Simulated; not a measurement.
Runs of the program on Ti2C. It takes space group P-3m1 (No. 164, trigonal). The conventional cell has a = 3.025 Å, b = 3.025 Å, c = 4.838 Å, α = 90.00°, β = 90.00°, γ = 120.00°. Ti (site symmetry 3m) is surrounded by 3 C at 2.10 Å. Around C (site symmetry -3m) lie 6 Ti at 2.10 Å. The cell was built by a generator and needn't be a form met in nature.

| screening (1/Å) | gap on the mesh (eV) | pressure (GPa) | largest force (eV/Å) |
| --- | --- | --- | --- |
| 0.4 | none | (c) | 0.21 |
| 0.6 | none | 4.3 | 0.15 |
| 0.3 | none | 2.9 | 0.25 |
| 0.1 | none | (a) | (b) |
| 0.2 | none | 2.5 | 0.29 |

Alike in all rows: task single point; level HSE06 form with a typed share of exact exchange; potentials or basis built-in PAW; no spin polarisation; cell as given; k mesh 5 × 5 × 3; cutoff (eV) 420; smearing fermi-dirac 0.05 eV; the mesh is coarse, so values aren't converged.

Fill in the values left out.

(a) 2.2; (b) 0.33; (c) 3.4.

Caveats: all runs use coarse meshes; the PAW data sets come from PBE, with cores solved anew for the run's functional, which leaves a small shift of forces and pressure; the thresholds are loose for stress.

A gap of «none» marks a metal or a gap under the smearing width.

Timing: 5 timed runs behind this (inputs of 3 atoms) needed 10 to 12 s of wall time each (median 10 s), on 2 threads of Arm Neoverse V2. Launch command: `dft run input.yaml --threads 2 --pin off --max-ram 5632MiB --backend cpu --events-out ev --progress --plain --runs-dir out`. The hosts were shared, and the program was a development build.
